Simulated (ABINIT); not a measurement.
# Zr2BAs: single point with AM05

Crystal: Zr2BAs.

```xyz
4
Lattice="3.8079 0.0000 0.0000 0.0000 3.8079 0.0000 0.0000 0.0000 4.5924" Properties=species:S:1:pos:R:3 pbc="T T T"
Zr    1.8951   -0.0090    3.1036
Zr   -0.0070    1.8931    3.0817
B     1.8941    1.9052    1.6724
As    1.8887    1.9074    4.4282
```

The cell was built by a generator and needn't be a form met in nature.

The cell isn't the ideal one: atoms moved at random.

```
Program             : ABINIT 10.8.3 (patched build)
Task                : single point
Functional          : AM05
Potentials or basis : PseudoDojo NC SR PBEsol v0.4 stringent
Cutoff              : 1306 eV
k mesh              : 5 × 5 × 4
Occupations         : fermi-dirac, width 0.05 eV
Spin                : no spin polarisation
```

- Pressure: 54.7 GPa
- Largest force: 8.873 eV/Å
- Band gap on the k mesh: none (metal or under the smearing width)
- Valence electrons inside the program's atomic spheres: Zr 8.69, 8.68; B 2.60; As 20.79

Forces in eV/Å, atoms in the order of the input:
```
Zr   0.038  0.316 -5.211
Zr  -0.209 -0.024 -4.972
B    0.019 -0.047  1.314
As   0.153 -0.245  8.869
```

Stress tensor (GPa, compression positive):
```
53.98  0.01  0.55
 0.01 55.67 -0.66
 0.55 -0.66 54.49
```

Levels at points of the mesh, in eV from the Fermi level:
```tsv
k point	band 22	band 23	band 24	band 25	band 26	band 27	band 28	band 29
(0.00, 0.00, 0.00)	-3.04	-3.00	-2.23	-0.54	-0.52	1.07	2.16	4.26
(0.00, 0.00, 0.50)	-3.11	-2.20	-0.91	0.61	2.74	2.75	3.21	3.76
```

Run time: 8.9 min on 1 thread of Arm Neoverse V1, on a shared host, peak memory 0.25 GiB.

Caveat: the potentials were made for another functional, which shifts forces and pressure.
